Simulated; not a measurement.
Theory: DFT PBE, scalar-relativistic, plane waves, PAW. All cells share a 420 eV cutoff and Γ-centred k meshes spaced at most about 0.3 Å⁻¹ (about 0.25 or finer for metals, 2π included). No spin polarisation.

Temperature and zero-point effects are left out.

Two relaxed structures of Sb₂O:

A.

```
Sb O
1.0
     2.39774   -4.09979    0.00000
     2.39774    4.09979    0.00000
    -2.28712    0.00000    7.97614
Sb O
4 2
Direct
  0.12366 0.76051 0.54262
  0.43060 0.49927 0.75841
  0.49927 0.43060 0.25841
  0.76051 0.12366 0.04262
  0.82726 0.85713 0.19885
  0.85713 0.82726 0.69885
```

B.

```
Sb O
1.0
     4.20667    0.00000    0.00000
     0.00000    4.20667    0.00000
     0.00000    0.00000    7.60751
Sb O
4 2
Cartesian
  2.1033 0.0000 1.0587
  0.0000 2.1033 6.5488
  2.1033 2.1033 3.8038
  0.0000 0.0000 3.8038
  0.0000 0.0000 0.0000
  2.1033 2.1033 0.0000
```

Question: Which is lower in energy, and by how much?

Answer: B is lower, by 6 meV/atom. A has space group Cc (No. 9), 26.1 Å³/atom and no gap on its mesh; B has space group P4/nmm (No. 129), 22.4 Å³/atom and no gap. Counting O atoms around Sb (those within 1.25 times the shortest such distance or 1.15 times the sum of covalent radii, 1.27 where that leaves under three; the shortest distance is added where it exceeds 1.18 times the sum of covalent radii; a slash parts the counts of unlike sites), A has Sb 1 and B has Sb 2 from 3.8 Å/4. A holds Sb–Sb bonds in all directions (shortest 2.92 Å); B holds Sb–Sb nets (shortest 2.97 Å). The denser one is the lower, and pressure would at first widen the difference. In A, Sb on its first site has 1 O at 2.03 Å, 3 Sb at 2.92–3.19 Å and 1 O at 3.20 Å; Sb on its second site has 1 O at 2.04 Å, 1 O at 2.92 Å and 3 Sb at 2.92–3.19 Å; around O lie 2 Sb at 2.03–2.04 Å. In B, around Sb on a site of symmetry 4mm lie 4 O at 2.35 Å; Sb on a site of symmetry -4m2 is surrounded by 4 Sb at 2.97 Å; around O lie 4 Sb at 2.35 Å and 4 O at 2.97 Å. Both come from invented guesses. The lowest form computed isn't among them: it has space group I4/mmm (No. 139), 25.8 Å³/atom and lies 7 meV/atom below the best shown.

The k mesh leaves some 4 meV/atom of noise in the energy of each metallic cell. These runs have no spin–orbit coupling, which can matter for Sb. Cells relaxed within their symmetry can be saddle points. Some structure types and database cells were kept out of the candidates from the start, so a known form may be missing.
